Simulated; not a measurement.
# Rh (fcc)

Computed with an electronic-structure code (plane waves, PAW, 500 eV cutoff): r²SCAN, scalar-relativistic, no spin polarisation, 18×18×18 k-mesh, Gaussian smearing of 0.05 eV; PAW files: the program's generated set soft_2.

```xyz
1
Lattice="0.0000 1.8999 1.8999 1.8999 0.0000 1.8999 1.8999 1.8999 0.0000" Properties=species:S:1:pos:R:3 pbc="T T T"
Rh    0.0000    0.0000    0.0000
```

Path: Γ–X–U | K–Γ–L–W–X, with Γ = (0.000, 0.000, 0.000), X = (0.500, 0.000, 0.500), U = (0.625, 0.250, 0.625), K = (0.375, 0.375, 0.750), L = (0.500, 0.500, 0.500), W = (0.500, 0.250, 0.750) in reciprocal vectors of the calculation's cell.

**Question.** Is it a metal or an insulator, and if it has a gap, where are the band edges on this path?

**Answer.** A metal: bands cross the Fermi level.

Bands as a text map, energy in eV from the Fermi level (dashes), each leg drawn with the same width:
```
  2.86 |                  *              *              
  2.57 |                                                
  2.29 |      *                                         
  2.00 |                                                
  1.71 |                                                
  1.43 |                                *               
  1.14 |       **                              *********
  0.86 |        ****       *           *      *       * 
  0.57 |      ***   **                ***** **        **
  0.29 |     **  **   **             *     *         *  
  0.00 |-----*----**----*---------------*-----------*---
 -0.29 |    *       *               *              *    
 -0.57 |   *       * *   *  *        *            * *   
 -0.86 |  *           **           *                    
 -1.14 |**  *       *   * *  ******      *      **      
 -1.43 | *  *                *               ***   *    
 -1.71 |  *          *   *  *               *           
 -2.00 |   *          **  **              **            
 -2.29 |                            *             *     
 -2.57 |  *                 *             *             
 -2.86 |                *   **    ***      *     *      
 -3.14 |**                 *  ****   *  **              
 -3.43 | *                *  *   ***  ****  *           
 -3.71 |                 *                   *  *       
 -4.00 |  *               * *             *   **        
 -4.29 |                   *               * *  *       
 -4.57 |   *            * *                 *           
 -4.86 |              ** *                  *    *      
        Γ      X      UK       Γ       L       W       X
```

With 17 valence electrons in the calculation's cell and no magnetic order, the bands, two electrons each, can't all be full or empty: band theory demands a metal. (Only strong correlation, outside this picture, could make a Mott insulator of it.)

It took roughly 14 core-seconds on a shared host.
